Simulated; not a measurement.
Level of theory: DFT PBE, scalar-relativistic, plane waves, PAW. All cells share a 420 eV cutoff and Γ-centred k meshes spaced at most about 0.3 Å⁻¹ (about 0.25 or finer for metals, 2π included). No spin polarisation.

Each guess is relaxed in cell and atoms at zero pressure, on a coarse mesh first where it starts far from rest and then on a converged one. The steps can't lower the symmetry of the start, but it can rise. Energies are static (0 K, no zero-point motion).

Two unrelaxed guesses for Ca2Al2O:

A.

Space group P4mm (No. 99). a = 4.091 Å, b = 4.091 Å, c = 6.052 Å, α = 90.00°, β = 90.00°, γ = 90.00°
```
atom  site  symmetry       x       y       z
  Ca    2c      2mm. 0.5000  0.0000  0.2888
  Al    2c      2mm. 0.5000  0.0000  0.7951
   O    1b       4mm  0.5000  0.5000  0.2065
```

B.

Space group P4/mmm (No. 123). a = 4.699 Å, b = 4.699 Å, c = 4.214 Å, α = 90.00°, β = 90.00°, γ = 90.00°
```csv
atom,site,symmetry,x,y,z
Ca,1d,4/mmm,0.5000,0.5000,0.5000
Ca,1b,4/mmm,0.0000,0.0000,0.5000
Al,2e,mmm.,0.5000,0.0000,0.5000
O,1a,4/mmm,0.0000,0.0000,0.0000
```

Question: Which guess leads to the lower structure, and by how much?

Answer: A ends lower, by 0.66 eV/atom. A: P4mm at 20.3 Å³/atom → P4/mmm at 25.9 Å³/atom; B: P4/mmm at 18.6 Å³/atom → P4/mmm at 34.2 Å³/atom. Counting Al or Ca atoms around O (for each partner element, those within 1.25 times its shortest distance or 1.15 times the sum of covalent radii, where it is the nearest in units of that sum or under 1.3), the end of A has O 4 and the end of B has O 2. End of A. Conventional cell: a = 4.417 Å, c = 6.628 Å. Around Ca lie 2 O at 2.21 Å, 4 Ca at 3.12 Å and 2 Al at 3.31 Å; Al has 4 Al at 3.12 Å and 2 Ca at 3.31 Å; around O lie 4 Ca at 2.21 Å. End of B. Conventional cell: a = 6.386 Å, c = 4.191 Å. Ca on its first site is surrounded by 4 Al at 3.19 Å; Al has 4 Ca at 3.19 Å; around O lie 2 Ca at 2.10 Å; 1 more site not described.

Ends held by symmetry can be saddle points. Neither end is the lowest form computed: that has space group P-3m1 (No. 164) and lies 0.57 eV/atom below the better end. A magnetic state wasn't ruled out in cells without spin, among them P4/mmm at 25.9 Å³/atom, P4/mmm at 34.2 Å³/atom. Some structure types and database cells were kept out of the candidates from the start, so a known form may be missing.
